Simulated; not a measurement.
All numbers below come from DFT PBE, scalar-relativistic, plane waves, PAW. All cells share a 420 eV cutoff and Γ-centred k meshes spaced at most about 0.3 Å⁻¹ (about 0.25 or finer for metals, 2π included). No spin polarisation.

Each guess is relaxed in cell and atoms at zero pressure, on a coarse mesh first where it starts far from rest and then on a converged one. The steps can't lower the symmetry of the start, but it can rise. Energies are static (0 K, no zero-point motion).

Two unrelaxed guesses for W₂Cl:

A.

```xyz
6
Lattice="0.0000 4.1457 4.1457 4.1457 0.0000 4.1457 4.1457 4.1457 0.0000" Properties=species:S:1:pos:R:3 pbc="T T T"
W     1.0364    1.0364    1.0364
W     3.1093    3.1093    1.0364
W     3.1093    1.0364    3.1093
W     1.0364    3.1093    3.1093
Cl    6.2185    6.2185    6.2185
Cl    4.1457    4.1457    4.1457
```

B.

```xyz
3
Lattice="3.8786 0.0000 0.0000 -1.9393 3.3590 0.0000 0.0000 0.0000 4.5152" Properties=species:S:1:pos:R:3 pbc="T T T"
W     0.0000    2.2393    2.2576
W     1.9393    1.1196    2.2576
Cl    0.0000    0.0000    0.0000
```

Question: Where do they end, and which end is lower?

Answer: B ends lower, by 214 meV/atom. A: Fd-3m at 23.8 Å³/atom → Fd-3m at 18.8 Å³/atom; B: P6/mmm at 19.6 Å³/atom → P6/mmm at 17.5 Å³/atom. Counting Cl atoms around W (those within 1.25 times the shortest such distance or 1.15 times the sum of covalent radii; the shortest distance is added where it is long for a bond), the end of A has W 6 from 3.2 Å and the end of B has W 6. End of A. Conventional cell: a = 7.665 Å. Around W lie 6 W at 2.71 Å and 6 Cl at 3.18 Å; Cl is surrounded by 12 W at 3.18 Å and 4 Cl at 3.32 Å. End of B. Conventional cell: a = 4.651 Å, c = 2.795 Å. W has 5 W at 2.69–2.80 Å and 6 Cl at 3.03 Å; Cl is surrounded by 2 Cl at 2.80 Å and 12 W at 3.03 Å.

Ends held by symmetry can be saddle points. Neither end is the lowest form computed: that has space group R-3m (No. 166) and lies 0.99 eV/atom below the better end. Even the lowest of the cells shown lies +1.38 eV/atom against the elements. Spin–orbit coupling, which can matter for W, is left out. In P6/mmm an odd number of electrons in the primitive cell allows no gap without spin; a larger cell or a magnetic state could open one. A magnetic state wasn't ruled out in cells without spin, among them P6/mmm. Some candidate types were left out of the draw beforehand, so a known form may be missing.
